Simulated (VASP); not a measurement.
In2SbAs:

```
CELL_PARAMETERS angstrom
4.48242 0.00000 0.00000
0.00000 4.48242 0.00000
0.00000 0.00000 6.43572
ATOMIC_POSITIONS crystal
As 0.00000 0.00000 0.00000
In 0.00000 0.50000 0.76657
In 0.50000 0.00000 0.23343
Sb 0.50000 0.50000 0.50000
```

The cell was built by a generator and needn't be a form met in nature.

The cell isn't the ideal one: uniaxial_z strain +1.6%.

Base run:

- Program: VASP 6.6.1
- Functional: r2SCAN
- Potentials or basis: VASP PAW PBE potentials, release 64 (As, In_d, Sb)
- Cutoff: 520 eV
- k mesh: 6 × 6 × 4
- Occupations: fermi-dirac, width 0.02 eV
- Spin: no spin polarisation

Its results: band gap on the k mesh none (metal or under the smearing width); pressure -0.8 GPa.

Question: The run is repeated on the same cell with these changes: functional from r2SCAN to PBE; further incar settings from ALGO = Normal; EDIFF = 1e-06; NBANDS = 26 to ALGO = Fast; EDIFF = 1e-06; NBANDS = 26. What comes out?

Answer: Band gap on the k mesh none (metal or under the smearing width); pressure 0.9 GPa.

Caveats: the PAW data sets were made with another functional, which shifts forces and pressure a little (some runs).

Wall-clock times with 4 atoms in the input: PBE single point, 63 s; r2SCAN single point, 2.5 min. They ran on one MPI rank of Intel Xeon Platinum 8488C (Sapphire Rapids). Launch command: `mpirun -np 1 vasp_std > vasp.out`. Each time covers all that its run computed. The hosts were shared with other jobs, which can slow a run.
